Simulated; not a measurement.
Method: DFT PBE, scalar-relativistic, plane waves, PAW. All cells share a 420 eV cutoff and Γ-centred k meshes spaced at most about 0.3 Å⁻¹ (about 0.25 or finer for metals, 2π included). No spin polarisation.

These are static total energies at zero pressure.

Two forms of Ir₃Ru₂ were relaxed alike.

A.

```
CELL_PARAMETERS angstrom
2.73931 0.00000 0.00000
-1.36965 2.37231 0.00000
0.00000 0.00000 21.90203
ATOMIC_POSITIONS crystal
Ru 0.00000 0.00000 0.89950
Ru 0.00000 0.00000 0.10050
Ru 0.33333 0.66667 0.19626
Ru 0.33333 0.66667 0.80374
Ir 0.00000 0.00000 0.29533
Ir 0.00000 0.00000 0.50000
Ir 0.00000 0.00000 0.70467
Ir 0.33333 0.66667 0.00000
Ir 0.33333 0.66667 0.39797
Ir 0.33333 0.66667 0.60203
```

B.

```
CELL_PARAMETERS angstrom
2.73984 0.00000 0.00000
-1.36992 2.37277 0.00000
0.00000 0.00000 21.87562
ATOMIC_POSITIONS crystal
Ru 0.66667 0.33333 0.09979
Ru 0.66667 0.33333 0.29868
Ru 0.66667 0.33333 0.70132
Ru 0.66667 0.33333 0.90021
Ir 0.33333 0.66667 0.00000
Ir 0.33333 0.66667 0.19919
Ir 0.33333 0.66667 0.39716
Ir 0.33333 0.66667 0.60284
Ir 0.33333 0.66667 0.80081
Ir 0.66667 0.33333 0.50000
```

Task: Which arrangement of the elements on these sites is preferred, and by what margin?

Result: B is lower, by 18 meV/atom. The two share one framework of sites and differ in which element sits where. A has Ru and Ir ordered on hcp sites, space group P-6m2 (No. 187), 14.2 Å³/atom and no gap on its mesh; B has Ru and Ir ordered on hcp sites, space group P-6m2 (No. 187), 14.2 Å³/atom and no gap. Counting all near atoms (those within 1.25 times the shortest distance at each site), A and B both have Ru 12, Ir 12. Both come from invented guesses. Shaken at random and relaxed again, A came back. Shaken at random and relaxed again, B came back. The lowest form computed isn't among them: it has Ru and Ir ordered on hcp sites, space group P-6m2 (No. 187), 14.2 Å³/atom and lies 4 meV/atom below the best shown.

The k mesh leaves some 4 meV/atom of noise in the energy of each metallic cell. Spin–orbit coupling, which can matter for Ir, is left out.
